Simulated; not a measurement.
Cu Kα1 powder pattern (kinematic, no thermal factors).
2θ (°) (relative intensity): 14.38 (9), 18.48 (29), 23.49 (26), 26.25 (12), 28.98 (1), 30.05 (100), 34.59 (49), 37.46 (58), 39.50 (35), 40.32 (3), 42.08 (7), 44.10 (7), 44.69 (9), 48.19 (12), 51.91 (29), 52.04 (4), 54.02 (19), 56.21 (1), 57.59 (1), 59.21 (11), 59.69 (2), 60.07 (4), 61.03 (2), 62.59 (11), 63.06 (20), 65.75 (7), 66.68 (2), 68.95 (12), 70.75 (2), 72.20 (6), 72.64 (2), 72.98 (8), 75.28 (3), 78.20 (8), 78.31 (2), 79.92 (6), 80.47 (3), 82.91 (1), 83.45 (8), 84.71 (1), 85.04 (5), 87.26 (4), 87.67 (4)

The pattern is computed from a structure relaxed with DFT PBE, scalar-relativistic, plane waves, PAW. No spin polarisation. Its elements are Ca, Se, Si.

Problem. Give the structure.

Solution. Ca₃SiSe.
Space group P4mm (No. 99). a = 4.797 Å, b = 4.797 Å, c = 6.156 Å, α = 90.00°, β = 90.00°, γ = 90.00°
```tsv
atom	site	symmetry	x	y	z
Ca	2c	2mm.	0.5000	0.0000	0.3829
Ca	1a	4mm	0.0000	0.0000	0.8426
Si	1b	4mm	0.5000	0.5000	0.6809
Se	1b	4mm	0.5000	0.5000	0.0894
```

A pattern alone doesn't exclude other cells with like lines; this is the one computed.

Another cell of Ca3SiSe relaxed alike, in P-31m, lies 63 meV/atom lower, so this cell isn't the stable form at this level.

The cell was found from a structure generator's guess, not taken from experiment.

Wall times, where recorded: PBE cell relaxation (2 runs, 5 to 10 atoms), 95 s to 1.9 min each; PBE single point (5 atoms), 2.4 min. They ran on one thread of Intel Xeon Platinum 8259CL (Skylake/Cascade Lake) or Intel Xeon Platinum 8488C (Sapphire Rapids). Each time covers all that its run computed. The hosts were shared, so the times are rough. The program was a development build.
